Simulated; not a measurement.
## MgSe: frozen-core PAW against all-electron methods

```xyz
4
Lattice="5.1879 0.0000 0.0000 0.0000 5.1879 0.0000 0.0000 0.0000 5.0965" Properties=species:S:1:pos:R:3 pbc="T T T"
Mg    0.0000    2.5939   -0.0032
Mg    2.5939    0.0000    5.0996
Se    0.0000    0.0000    0.0000
Se    2.5939    2.5939    0.0000
```

Atom numbers follow the list: Mg1, Mg2, Se3, Se4.

Conventional cell: a = 5.188 Å, b = 5.188 Å, c = 5.096 Å, α = 90.00°, β = 90.00°, γ = 90.00°. Around Mg (atom 1) lie 4 Se at 2.59 Å. Se (atom 3) has 4 Mg at 2.59 Å as nearest neighbours.

The cell was built from the PbO type and relaxed in the same program, and has space group P4/nmm; it needn't be a known or the stable phase.

Methods: DFT, r2SCAN, PAW with the program's default frozen-core files, scalar-relativistic; DFT, r2SCAN, all-electron PAW with datasets made for the crystal, scalar-relativistic; DFT, r2SCAN, all-electron LAPW, scalar-relativistic.

For PAW: a Γ-centred 8×8×6 k mesh, Fermi–Dirac smearing of 0.03 eV, cutoff 500 eV, no spin polarisation; the PAW files were made with PBE, and the program remakes their frozen cores for this functional. The crystal-made all-electron datasets (AE datasets) take a cutoff of 200 eV at this cell. LAPW targets a basis error of 1 meV/atom. The runs share mesh, smearing and spin set-up. Plane-wave (PAW) pressures include the program's estimate of the Pulay term.

Stress and pressure are positive in compression.

Levels count from the top of the valence band.

```json
{"quantity": "pressure (GPa)", "PAW": "0.00", "AE datasets": "-0.01", "LAPW": "-0.01"}
{"quantity": "band gap (eV)", "PAW": "1.992", "AE datasets": "1.994", "LAPW": "1.994"}
{"quantity": "highest filled level at X (eV)", "PAW": "-0.883", "AE datasets": "-0.883", "LAPW": "-0.883"}
{"quantity": "lowest empty level at X (eV)", "PAW": "4.153", "AE datasets": "4.157", "LAPW": "4.156"}
{"quantity": "highest filled level at Z (eV)", "PAW": "-0.330", "AE datasets": "-0.330", "LAPW": "-0.330"}
{"quantity": "lowest empty level at Z (eV)", "PAW": "2.386", "AE datasets": "2.389", "LAPW": "2.389"}
{"quantity": "highest filled level at R (eV)", "PAW": "-1.439", "AE datasets": "-1.439", "LAPW": "-1.439"}
{"quantity": "lowest empty level at R (eV)", "PAW": "4.492", "AE datasets": "4.495", "LAPW": "4.495"}
{"quantity": "field gradient Vzz at Mg1 (10²¹ V/m²)", "PAW": "3.58", "AE datasets": "3.86", "LAPW": "–"}
{"quantity": "field gradient Vzz at Se3 (10²¹ V/m²)", "PAW": "-6.23", "AE datasets": "-6.34", "LAPW": "–"}
```

PAW's pressure differs from the LAPW value by about 0.01 GPa or less.

Timing: 3 timed runs behind this (inputs of 4 atoms) took 63 s to 1.8 min of wall time each, on one thread of Arm Neoverse V1. Launch command: `dft run input.yaml --threads 1 --pin off --max-ram 3072MiB --backend cpu --events-out ev --progress --plain --runs-dir out`. The hosts were shared with other jobs. The program was a development build.
